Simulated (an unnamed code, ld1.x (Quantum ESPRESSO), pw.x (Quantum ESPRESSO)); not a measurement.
**Equation-of-state test of one PAW potential (Au)**

Au, PAW, made with ld1.x (Quantum ESPRESSO) 7.5 (PBE, scalar-relativistic). Core [Kr] 4d10 4f14, reference 5s2 5p6 5d10 6s1 6p0. Waves: 5s (bound): rcut 1.20, rcutus 1.35 bohr; 6s (bound): rcut 1.20, rcutus 1.35 bohr; 5p (bound): rcut 1.70, rcutus 2.35 bohr; 6p (bound, empty): rcut 1.70, rcutus 2.35 bohr; 5d (bound): rcut 1.85, rcutus 2.35 bohr; 5d channel at -0.05 Ry: rcut 1.85, rcutus 2.35 bohr. Local part: all-electron potential smoothed inside 1.75 bohr (lloc = -2). Core correction: Bessel-smoothed model core, default radius (core density twice the valence density). Augmentation charge: PSQ, inside the norm-conserving radii.

Crystal test: fcc Au in pw.x 7.5, no spin, 14³ k-points, Fermi–Dirac smearing 0.01 Ry, cutoffs 70/560 Ry. The reference is all-electron LAPW (unnamed code) with the same functional, mesh and smearing; V0 and B0 come from Birch–Murnaghan fits to the pressures at five volumes. Errors are pseudo minus all-electron; Δ is the rms difference of the E(V) curves that follow from these fits, minima aligned, over ±6 % about the mean V0. Mesh and smearing are coarse, so the numbers serve the comparison and aren't converged zero-temperature values; the lattice is a test structure that the element need not adopt.

```json
{"V (Å³/atom)": "17.249", "P all-electron (GPa)": "6.44", "P pseudo (GPa)": "8.02"}
{"V (Å³/atom)": "17.703", "P all-electron (GPa)": "2.17", "P pseudo (GPa)": "3.67"}
{"V (Å³/atom)": "18.157", "P all-electron (GPa)": "-1.41", "P pseudo (GPa)": "0.01"}
{"V (Å³/atom)": "18.611", "P all-electron (GPa)": "-4.40", "P pseudo (GPa)": "-3.05"}
{"V (Å³/atom)": "19.065", "P all-electron (GPa)": "-6.89", "P pseudo (GPa)": "-5.65"}
```

All-electron: a0 = 4.158 Å (V0 = 17.97 Å³/atom), B0 = 139.3 GPa.

Pseudopotential: mean pressure error (GPa): +1.42; a0 (Å): 4.172; a0 error (%): +0.35; B0 error (%): -3.8; Δ (meV/atom): 5.6. Atomic configuration tests: 2 of 7 tests not solved or not reliable.

Problem. At the middle volume, how do free energy and pressure move when the wave cutoff is lowered (ecutrho held at 560 Ry)?

Solution.

```tsv
cutoff (Ry)	shift of F (meV/atom)	shift of P (GPa)
32	+84.2	-2.87
42	+31.0	-0.47
56	+6.6	-0.27
```

Input at the middle volume:

```
&control
  calculation='scf', prefix='x', pseudo_dir='./', outdir='./tmp', tstress=.true., disk_io='none'
/
&system
  ibrav=0, nat=1, ntyp=1, ecutwfc=70, ecutrho=560, nbnd=18,
  occupations='smearing', smearing='fd', degauss=0.01
/
&electrons
  conv_thr=1e-09, mixing_beta=0.4, electron_maxstep=70
/
ATOMIC_SPECIES
Au 1.0 Au.UPF
CELL_PARAMETERS angstrom
  0.00000000 2.08611398 2.08611398
  2.08611398 0.00000000 2.08611398
  2.08611398 2.08611398 0.00000000
ATOMIC_POSITIONS crystal
Au 0.0000 0.0000 0.0000
K_POINTS automatic
14 14 14 0 0 0
```

```bash
pw.x < Au.scf.in > Au.scf.out
```

Lines of the output:

```
Message from routine setup:
     using ibrav=0 with symmetry is DISCOURAGED, use correct ibrav instead
     lattice parameter (alat)  =       5.5751  a.u.
     unit-cell volume          =     122.5295 (a.u.)^3
     number of electrons       =        19.00
     number of Kohn-Sham states=           18
     kinetic-energy cutoff     =      70.0000  Ry
     charge density cutoff     =     560.0000  Ry
     scf convergence threshold =      1.0E-09
     Exchange-correlation= SLA  PW   PBX  PBC
     number of k points=   104  Fermi-Dirac smearing, width (Ry)=  0.0100
     iteration #  1     ecut=    70.00 Ry     beta= 0.40
     total energy              =    -962.66363488 Ry
     estimated scf accuracy    <       0.05846771 Ry
     iteration #  2     ecut=    70.00 Ry     beta= 0.40
     total energy              =    -962.67385689 Ry
     estimated scf accuracy    <       0.00213401 Ry
     iteration #  3     ecut=    70.00 Ry     beta= 0.40
     total energy              =    -962.67401047 Ry
     estimated scf accuracy    <       0.00086544 Ry
     iteration #  4     ecut=    70.00 Ry     beta= 0.40
     total energy              =    -962.67403414 Ry
     estimated scf accuracy    <       0.00003790 Ry
     iteration #  5     ecut=    70.00 Ry     beta= 0.40
     total energy              =    -962.67404107 Ry
     estimated scf accuracy    <       0.00000080 Ry
     iteration #  6     ecut=    70.00 Ry     beta= 0.40
     total energy              =    -962.67404135 Ry
     estimated scf accuracy    <       0.00000005 Ry
     iteration #  7     ecut=    70.00 Ry     beta= 0.40
     total energy              =    -962.67404136 Ry
     estimated scf accuracy    <          5.0E-09 Ry
     iteration #  8     ecut=    70.00 Ry     beta= 0.40
     the Fermi energy is    18.8176 ev
!    total energy              =    -962.67404136 Ry
     estimated scf accuracy    <          1.7E-10 Ry
     smearing contrib. (-TS)   =      -0.00147154 Ry
     The total energy is F=E-TS. E is the sum of the following terms:
     one-electron contribution =     -82.43482100 Ry
     hartree contribution      =      56.29550516 Ry
     xc contribution           =    -181.49660480 Ry
     ewald contribution        =    -209.92616938 Ry
     one-center paw contrib.   =    -545.11047980 Ry
     convergence has been achieved in   8 iterations
          total   stress  (Ry/bohr**3)                   (kbar)     P=        0.05
     Message from routine punch:
     Nothing written, as per user request (disk_io='none')
```

The run at the middle volume (104 k-points, 8 iterations) took about 25 s on one core of a shared host (Intel(R) Xeon(R) Platinum 8488C, 192 threads, 744 GiB, load 41).
